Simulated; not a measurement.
Free-standing sheet of SiO₂ (a trial structure of the 1H type), cell area 5.922 Å²:

```xyz
3
Lattice="2.6150 0.0000 0.0000 -1.3075 2.2646 0.0000 0.0000 0.0000 32.0000" Properties=species:S:1:pos:R:3 pbc="T T F"
Si    0.0000    0.0000   16.0000
O     0.0000    1.5098   17.0865
O     0.0000    1.5098   14.9135
```

The calculation used DFT PBE+D3(BJ), scalar-relativistic, plane waves, PAW. Plane waves to 420 eV, a k mesh through Γ of 12×12×1 on the computed 3-atom cell and Gaussian smearing (0.02 eV); no spin polarisation. No periodic images along c.

In an external field along +c, atoms held, its energy changes by -2.041 meV a cell at +0.2 V/Å and by -2.041 meV at −0.2 V/Å.

Task: What dipole and polarisability along c does the sheet have?

Result: ΔE = −pF − αF²/2. The odd part gives p = −[ΔE(+F) − ΔE(−F)]/(2F) = 0.0000 e·Å a cell (none within the accuracy). The even part gives α = −[ΔE(+F) + ΔE(−F)]/F² = 0.1020 e·Å²/V.

Task: What thickness does that polarisability stand for?

Result: α/(ε0·A) = 0.1020 × 180.95/5.922 = 3.12 Å. For a slab of thickness t and dielectric constant ε this equals t(1 − 1/ε), so it is the thickness over which the sheet would screen the field wholly.

Task: Predict the energy change at +0.35 V/Å.

Result: −p·0.35 − α·0.35²/2 = -6.25 meV; the calculation gives -6.25 meV, so the response is still linear.

Cost: 4 runs of about 1.6 core-minutes in all, on AMD EPYC 7R43 (Zen 3), Arm Neoverse N1 (shared hosts).